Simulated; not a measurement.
An input:

```yaml
crystal:
  lattice:
    - [0.0, 2.7874087307, 2.7874087307]
    - [2.7874087307, 0.0, 2.7874087307]
    - [2.7874087307, 2.7874087307, 0.0]
  atoms:
    - { symbol: Os, position: [0.125, 0.125, 0.125] }
    - { symbol: Os, position: [0.875, 0.875, 0.875] }
hamiltonian:
  xc: pbesol
  pseudopotentials:
    kind: paw
    paw:
      Os: "pseudopotentials/Os.paw"
basis:
  ecutwfc: 420
  fft_grid_basis: typed
kpoints:
  mp_grid: { grid: [11, 11, 11], shift: [0, 0, 0] }
magnetization:
  spin_polarized: false
scf:
  occupations: { method: fermi_dirac, width: 0.1 }
  lower_state_search: "off"
output:
  stress: true
  write_density: true
  write_potential: true
  elf: true
  volumetric_format: npy
```

and its output:

```
Warning: the record states the generating functional pbe (its physics header spells it `PBE`), which answers neither for hamiltonian.xc's functional nor for the pbesol family's — results may be inconsistent (PPs are generated against a specific XC)
Engine: dft, x86_64-unknown-linux-gnu
Pseudopotentials: kind: paw
Pseudopotential: Os, paw, valence charge 16, recommended cutoff 420 eV (normal) 
Functional definition: PBEsol
  exchange = pbesol_x
  correlation = pbesol_c
Crystal: 2 atoms, lattice volume = 43.314 Å³
Basis set: ecut = 420 eV, 869 PW (Γ)
Bands: 20, of which v1, the nominal top of the filled ones, is band 16 counted from 1 (15 counted from 0)
Symmetry: 48 space group operations
Space group: Fd-3m (ITA 227), of the structure as read, at distance tolerance 3.5e-5 Å
k-points: 56 of 1331
Non-local potential: Os, projectors of the file, l = 0: 3, l = 1: 2, l = 2: 2, l = 3: 1
PAW form: soft (Blöchl's): semilocal exchange-correlation on the pseudo side does not see the compensation charge
PAW frozen core: Os, regenerated for the run's functional, and the local potential with it (the file was generated under x = pbe(κ = 0.804, μ = 0.2195149727645171), c = pbe(β = 0.06672455060314922))
PAW one-centre angular grid: Os, 590 points (default); XC on 64 Gauss nodes
Initial density: superposition of atomic densities (neutral atoms: chi_scale 0, normalization atom), corrected by the library's trained network
Initial wavefunctions: pseudopotential atomic-orbital guess
Functional: x = pbesol(κ = 0.804, μ = 0.12345679012345678), c = pbesol(β = 0.046)
SCF iter   1: F=—  HF=-22499.097793 eV  |F-HF|=—  |Δ(HF+E_count)|=         —  Δρ=7.51e-3  dr2=2.71e-2  ethr=1.77e-3  ⟨swp⟩=5.2  Hψ=4623  notcnv=0
SCF iter   2: F=—  HF=-22499.094195 eV  |F-HF|=—  |Δ(HF+E_count)|=   3.60e-3  Δρ=4.00e-3  dr2=7.89e-3  ethr=8.48e-5  ⟨swp⟩=1.8  Hψ=1742  notcnv=0
SCF iter   3: F=—  HF=-22499.093213 eV  |F-HF|=—  |Δ(HF+E_count)|=   9.82e-4  Δρ=7.77e-4  dr2=2.57e-4  ethr=2.47e-5  ⟨swp⟩=2.0  Hψ=1550  notcnv=0
SCF iter   4: F=—  HF=-22499.093223 eV  |F-HF|=—  |Δ(HF+E_count)|=   1.05e-5  Δρ=1.62e-4  dr2=1.70e-5  ethr=8.03e-7  ⟨swp⟩=2.3  Hψ=1540  notcnv=0
SCF iter   5: F=—  HF=-22499.093226 eV  |F-HF|=—  |Δ(HF+E_count)|=   2.51e-6  Δρ=5.10e-5  dr2=1.26e-6  ethr=5.32e-8  ⟨swp⟩=2.3  Hψ=1528  notcnv=0
SCF iter   6: F=-22499.093226 eV  HF=-22499.093226 eV  |F-HF|=4.29e-8  |Δ(HF+E_count)|=   4.94e-7  Δρ=1.16e-5  dr2=4.92e-8  ethr=3.13e-10  ⟨swp⟩=6.3  Hψ=7038  notcnv=0
SCF 1 converged in 6 iterations: F = -22499.093226 eV  dr2 = 4.92e-8
SCF converged after 6 iterations
Free energy (F): -22499.093226 eV
Harris-Foulkes:  -22499.093226 eV  (|F-HF|=4.29e-8)
Internal energy: -22499.033322 eV  (E = F + TS)
E sigma→0 (E₀):  -22499.063274 eV
Entropy (-TS):   -0.059904 eV (-29.952 meV/atom)
Fermi energy:    14.803104 eV
--- Per-component energies (eV) ---
  E_band       = -467.702910
  E_kinetic    = 1117.776663
  E_local      = -2945.242881  (includes V_loc(G=0)·N_el)
  E_nonlocal   = 5.673259
  E_hartree    = 1169.592333
  E_xc         = -525.076616
  E_vxc        = -560.395654  (∫ρ·V_xc dr)
  E_paw        = -17760.269103  (= ΣΔE_a)
  E_vpaw       = -424.695537  (= ΣTr[D̂ρ^β])
  E_aug_tail   = -0.000132  (compensation charges beyond the density's cutoff)
  E_ewald      = -3561.982712
  E_core_change = 0.495866  (= ΣΔE_core)
  E_smearing   = -0.059904  (= −TS)
  E_closure    = -0.000000  (closes the sum)
  Σ components = -22499.093226   (vs F -22499.093226, Δ=0.00e0)
--- Stress (GPa, compression-positive) ---
       -8.032234      -0.000000      -0.000000
        0.000000      -8.032234       0.000000
        0.000000      -0.000000      -8.032234
  P = ⅓ Tr σ = -8.0322 GPa (-80.322 kbar)
--- Band table (eV; the first three rows and the last of 56) ---
  k-point 0: bands = ["-71.4001", "-71.1233", "-31.1185", "-31.1185", "-31.1185", "-30.2843", "-30.2843", "-30.2843", "7.2794", "10.7093", "10.7093", "11.3049", "11.3049", "11.3049", "14.2640", "14.2640", "14.2640", "17.3052", "17.3052", "25.7764"]
  k-point 1: bands = ["-71.3960", "-71.1275", "-31.1260", "-31.1260", "-31.1163", "-30.2871", "-30.2764", "-30.2764", "7.4293", "10.6201", "10.6201", "11.2837", "11.4530", "11.4530", "14.0964", "14.2414", "14.2414", "17.2908", "17.2908", "25.2354"]
  k-point 2: bands = ["-71.3841", "-71.1396", "-31.1455", "-31.1455", "-31.1107", "-30.2946", "-30.2558", "-30.2558", "7.8569", "10.5194", "10.5194", "11.2306", "11.6753", "11.6753", "13.6907", "14.2394", "14.2394", "17.2338", "17.2338", "23.4967"]
  k-point 55: bands = ["-71.2753", "-71.2495", "-31.3011", "-31.2815", "-30.7643", "-30.6490", "-30.1143", "-30.0960", "9.8836", "10.0130", "11.0352", "11.1335", "12.3245", "12.9549", "12.9665", "13.1734", "17.1271", "17.3501", "17.3731", "17.5601"]
```

Time and hardware: the PBEsol equation of state behind this (2 atoms in its input) needed 1.2 s of wall time on 2 threads of Intel Xeon Platinum 8488C (Sapphire Rapids). The host was shared, and the program was a development build.
